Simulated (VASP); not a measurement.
Set up this calculation in VASP 6.6.1, as the native input.

| Property | Result |
| --- | --- |
| Task | work function |
| Functional | HSE06 |
| Potentials or basis | VASP PAW PBE potentials, release 64 (Mg, Si) |
| Cutoff | 520 eV |
| k mesh | 5 × 5 × 1 |
| Occupations | gaussian, width 0.03 eV |
| Spin | no spin polarisation |
| Grid for exact exchange (PRECFOCK) | Fast |
| Dipole correction | yes |
| Screening parameter | 0.2 1/A |
| Further INCAR settings | ALGO = Normal; EDIFF = 1e-06 |

The system is Mg2Si, a slab with vacuum.

```xyz
15
Lattice="4.4968 0.0000 0.0000 -2.2484 3.8943 0.0000 0.0000 0.0000 30.5221" Properties=species:S:1:pos:R:3 pbc="T T T"
Mg    0.0000    0.0000    7.1876
Mg    0.0000    2.5962    8.8559
Mg    2.2484    1.2981   10.6531
Mg    0.0000    0.0000   12.5070
Mg    0.0000    2.5962   14.3436
Mg    2.2484    1.2981   16.1785
Mg    0.0000    0.0000   18.0151
Mg    0.0000    2.5962   19.8690
Mg    2.2484    1.2981   21.6662
Mg    0.0000    0.0000   23.3345
Si    2.2484    1.2981    7.8547
Si    0.0000    2.5962   11.5919
Si    0.0000    0.0000   15.2611
Si    2.2484    1.2981   18.9302
Si    0.0000    2.5962   22.6674
```

The cell was built by a generator and needn't be a form met in nature.

One way to write it, as run:

POSCAR

```
Mg2Si                                   
1.0
    4.4967607000      0.0000000000      0.0000000000
   -2.2483804000      3.8943090000      0.0000000000
    0.0000000000      0.0000000000     30.5221313800
  Mg              Si            
    10     5
Direct
     0.0000000000000000    0.0000000000000000    0.2354892398363943
     0.3333330000000032    0.6666669999999968    0.2901465850941423
     0.6666669999999968    0.3333330000000032    0.3490282291473606
     0.0000000000000000    0.0000000000000000    0.4097696889815792
     0.3333330000000032    0.6666669999999968    0.4699397762371569
     0.6666669999999968    0.3333330000000032    0.5300569337628407
     0.0000000000000000    0.0000000000000000    0.5902303110184209
     0.3333330000000032    0.6666669999999968    0.6509717708526394
     0.6666669999999968    0.3333330000000032    0.7098534149058578
     0.0000000000000000    0.0000000000000000    0.7645107601636054
     0.6666669999999968    0.3333330000000032    0.2573435100551986
     0.3333330000000032    0.6666669999999968    0.3797877460532924
     0.0000000000000000    0.0000000000000000    0.5000000000000000
     0.6666669999999968    0.3333330000000032    0.6202122539467076
     0.3333330000000032    0.6666669999999968    0.7426531999448061
```

INCAR.step1

```
PREC = Accurate ; ENCUT = 520
EDIFF = 1E-5 ; ISMEAR = 0
SIGMA = 0.03 ; LREAL = F
LASPH = T ; NELM = 80
ALGO = Normal ; ISIF = 2
LWAVE = T ; LDIPOL = T
IDIPOL = 3 ; DIPOL = 0.5 0.5 0.500
GGA = PE ; KPAR = 8
```

INCAR.step2

```
PREC = Accurate ; ENCUT = 520
EDIFF = 1E-6 ; ISMEAR = 0
SIGMA = 0.03 ; LREAL = F
LASPH = T ; NELM = 80
ALGO = Normal ; ISIF = 2
LWAVE = F ; LCHARG = T
LDIPOL = T ; IDIPOL = 3
DIPOL = 0.5 0.5 0.500 ; GGA = PE
LHFCALC = T ; HFSCREEN = 0.2
PRECFOCK = Fast ; LVHAR = T
LVACPOTAV = T ; ISTART = 1
KPAR = 8
```

KPOINTS

```
Automatic mesh
0
Gamma
  5 5 1
```

Potentials or basis: VASP PAW PBE potentials, release 64 (Mg, Si).

Command:

```console
$ cat potpaw_PBE.64/Mg/POTCAR potpaw_PBE.64/Si/POTCAR > POTCAR
$ cp INCAR.step1 INCAR
$ mpirun -np 8 vasp_std > vasp.out
$ cp INCAR.step2 INCAR
$ mpirun -np 8 vasp_std > vasp.out
```

It gave:

```
Largest force                          : 0.062 eV/Å
Band gap on the k mesh                 : 0.96 eV, indirect (least direct gap 1.73 eV)
Ionisation potential of the upper face : 3.44 eV
```

Caveat: the PAW data sets were made with another functional, which shifts forces and pressure a little.

Run time: 12 min on 8 MPI ranks on AMD EPYC 7R13 Processor (Zen 3) (shared host), peak memory 0.8 GiB a rank.
